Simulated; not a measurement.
# Two states of CaTiN2

```yaml
crystal:
  lattice:
    - [3.70752, 0.00000, 0.00000]
    - [0.13661, -4.14440, 0.00000]
    - [0.00000, 0.00000, 22.73733]
  atoms:
    - { symbol: Ca, position: [0.70870, 0.23839, 0.37948] }
    - { symbol: Ca, position: [0.22051, 0.72279, 0.48205] }
    - { symbol: Ti, position: [0.71174, 0.20455, 0.57344] }
    - { symbol: Ti, position: [0.20971, 0.70398, 0.62617] }
    - { symbol: N, position: [0.21988, 0.17530, 0.60798] }
    - { symbol: N, position: [0.70910, 0.69423, 0.59179] }
    - { symbol: N, position: [0.72790, 0.23814, 0.48124] }
    - { symbol: N, position: [0.22126, 0.73838, 0.37383] }
```

Level: r2SCAN, dipole correction along c with an applied field of -0.28 V/Å; 500 eV; 5×4×1 (shifted by 0.5, 0, 0 steps) mesh; fermi-dirac occupations (width 0.1 eV); the program, fixed geometry.

State A: Ti4 up, N8 up (collinear spin). State B: Ti4 up, N8 down (collinear spin).

Question: Compare the two self-consistent states.

Answer: They are level within 1 meV an atom.

| state | free energy (meV/atom) | largest moment in a small sphere (μB) | net moment (μB/cell) | gap on mesh (eV) | pressure (GPa) | largest force (eV/Å) |
| --- | --- | --- | --- | --- | --- | --- |
| A | 0.9 | 0.90 | 2.14 | 0.05 (under the smearing) | -4.8 | 3.54 |
| B | 0.0 | 0.90 | 0.04 | 0.05 (under the smearing) | -4.8 | 3.54 |

Origin: a slab in vacuum, so it need not be a known compound. Caveats: the exchange-correlation potential is rough where the density is thin; the k mesh is coarse if the cell is a metal; atoms or cell far from equilibrium; stress is the mean over slab and vacuum.

Of two timed runs behind this (inputs of 8 atoms), the shorter took 4.1 min of wall time and the longer 4.6 min, on one thread (processor not recorded). The program was a development build.
